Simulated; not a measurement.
A decomposition energy, worked out: Ga4SbAs3

Computed with DFT PBE, scalar-relativistic, plane waves, PAW. All cells share a 420 eV cutoff and Γ-centred k meshes spaced at most about 0.3 Å⁻¹ (about 0.25 or finer for metals, 2π included). No spin polarisation.

The zero of energy is the elements' standard structures at the same level; no fitted shifts are applied.

Temperature and zero-point effects are left out. For metals, differences of a few meV/atom aren't resolved. Spin–orbit coupling, which can matter for Sb, is left out. The reference form of As is held partly by dispersion forces, which this level lacks.

A trial structure of Ga4SbAs3 (reached from: Sb and As ordered on zinc blende sites; relaxed: space group P-4m2 (No. 115), a = 4.148 Å, c = 11.729 Å) has a formation energy of -0.284 eV/atom. At its composition the lowest mixture among the elements and 8 reference phases computed alike (others may be missing) consists of these:

```json
{"phase": "GaAs (F-43m)", "source": "COD", "ΔE_f (eV/atom)": "-0.352"}
{"phase": "GaSb (F-43m)", "source": "COD", "ΔE_f (eV/atom)": "-0.166"}
```

Question: Write the balanced decomposition and find its energy per atom, per formula unit and per mole of formula units.

Answer: Balancing Ga, Sb and As gives Ga4SbAs3 → 3 GaAs + GaSb. The left side holds 8 atoms, and the products take 6/8 (GaAs) and 2/8 (GaSb) of them. The mixture therefore lies at 6/8 × (-0.352) + 2/8 × (-0.166) = -0.306 eV/atom. The reaction energy is -0.306 − (-0.284) = -0.022 eV/atom. Times 8 atoms that is -0.176 eV per Ga4SbAs3, and times 96.485 it is -17 kJ per mole of Ga4SbAs3. Decomposition is downhill, so the trial structure is unstable against this mixture. A margin this small is within the errors of the functional.
